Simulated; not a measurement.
input.yaml:

```yaml
crystal:
  lattice:
    - [8.8934231148, 0.0, 0.0]
    - [0.0, 4.4467115574, 0.0]
    - [0.0, 0.0, 4.4467115574]
  atoms:
    - { symbol: Zr, position: [0.0, 0.0, 0.0] }
    - { symbol: Hg, position: [0.0, 0.5, 0.5] }
    - { symbol: Hg, position: [0.25, 0.5, 0.0] }
    - { symbol: Hg, position: [0.25, 0.0, 0.5] }
    - { symbol: Zr, position: [0.5, 0.0, 0.0] }
    - { symbol: Hg, position: [0.5, 0.5, 0.5] }
    - { symbol: Hg, position: [0.75, 0.5, 0.0] }
    - { symbol: Hg, position: [0.75, 0.0, 0.5] }
basis:
  ecutwfc: 420
  ecutrho_ratio: 4
kpoints:
  mp_grid: { grid: [3, 6, 6] }
hamiltonian:
  xc: pbe
scf:
  occupations: { method: gaussian, width: 0.05 }
output:
  forces: true
  stress: true
  eigenvalues: true
```

Launched as:
```sh
dft run input.yaml --threads 2 --pin off --max-ram 2662MiB --backend cpu --events-out ev --progress --plain --runs-dir out
```

The compound is reported in the structure type of the start.

Q: About how long does the run take on 2 threads of Arm Neoverse V2, on a shared host, and how much memory does it need?

A: About 6.9 s, with a peak of 0.59 GiB.

The output:

```
Pseudopotentials: kind: paw
Pseudopotential: Zr, paw, valence charge 12, recommended cutoff 420 eV (normal), Zr.paw
Pseudopotential: Hg, paw, valence charge 20, recommended cutoff 420 eV (normal), Hg.paw
Crystal: 8 atoms, lattice volume = 175.852 Å³
Basis set: ecut = 420 eV, 3429 PW (Γ), exchange–correlation on 120×60×60 points (8 copies of the dense FFT grid, shifted against one another)
Bands: 87, of which v1, the nominal top of the filled ones, is band 72 counted from 1 (71 counted from 0)
Symmetry: 32 space group operations
Space group: Pm-3m (ITA 221), of the structure as read, at distance tolerance 5.6e-5 Å
k-points: 20 of 108
Initial density: superposition of atomic densities (neutral atoms: chi_scale 0, normalization atom), corrected by the library's trained network
Initial wavefunctions: pseudopotential atomic-orbital guess
Functional: x = pbe(κ = 0.804, μ = 0.21951), c = pbe(β = 0.06672)
```

```
SCF iter   1: F=—  HF=-91248.943378 eV  |F-HF|=—  |Δ(HF+E_count)|=         —  Δρ=3.05e-3  dr2=5.58e-2
SCF iter   2: F=—  HF=-91248.940693 eV  |F-HF|=—  |Δ(HF+E_count)|=   2.68e-3  Δρ=1.96e-3  dr2=2.54e-2
SCF iter   3: F=—  HF=-91248.935411 eV  |F-HF|=—  |Δ(HF+E_count)|=   5.28e-3  Δρ=5.05e-4  dr2=7.40e-4
SCF iter   4: F=—  HF=-91248.935291 eV  |F-HF|=—  |Δ(HF+E_count)|=   1.19e-4  Δρ=1.79e-4  dr2=9.05e-5
SCF iter   5: F=—  HF=-91248.935279 eV  |F-HF|=—  |Δ(HF+E_count)|=   1.22e-5  Δρ=5.56e-5  dr2=8.44e-6
SCF iter   6: F=—  HF=-91248.935280 eV  |F-HF|=—  |Δ(HF+E_count)|=   5.48e-7  Δρ=1.30e-5  dr2=3.73e-7
SCF iter   7: F=-91248.935280 eV  HF=-91248.935280 eV  |F-HF|=5.85e-9  |Δ(HF+E_count)|=   1.71e-7  Δρ=3.30e-6  dr2=1.97e-8
```

```
SCF 1 converged in 7 iterations: F = -91248.935280 eV  dr2 = 1.97e-8
SCF converged after 7 iterations
Free energy (F): -91248.935280 eV
E sigma→0 (E₀):  -91248.926088 eV
Entropy (-TS):   -0.018383 eV (-2.298 meV/atom)
Fermi energy:    16.057419 eV
--- Forces (eV/Å), atoms counted from 1 ---
  atom   1  Zr     0.00000000     0.00000000     0.00000000
  atom   2  Hg     0.00000000     0.00000000     0.00000000
  atom   3  Hg     0.00000000     0.00000000     0.00000000
  atom   4  Hg     0.00000000     0.00000000     0.00000000
  atom   5  Zr     0.00000000     0.00000000     0.00000000
  atom   6  Hg     0.00000000     0.00000000     0.00000000
  atom   7  Hg     0.00000000     0.00000000     0.00000000
  atom   8  Hg     0.00000000     0.00000000     0.00000000
--- Stress (GPa, compression-positive) ---
        0.011658       0.000000       0.000000
        0.000000       0.011659       0.000000
        0.000000       0.000000       0.011659
  P = ⅓ Tr σ = 0.0117 GPa (0.117 kbar)
```

In short (PBE): pressure 0.0 GPa, gap on the mesh zero (metallic).

These numbers lack spin–orbit coupling. The k-mesh is coarse, so small energy differences aren't converged.
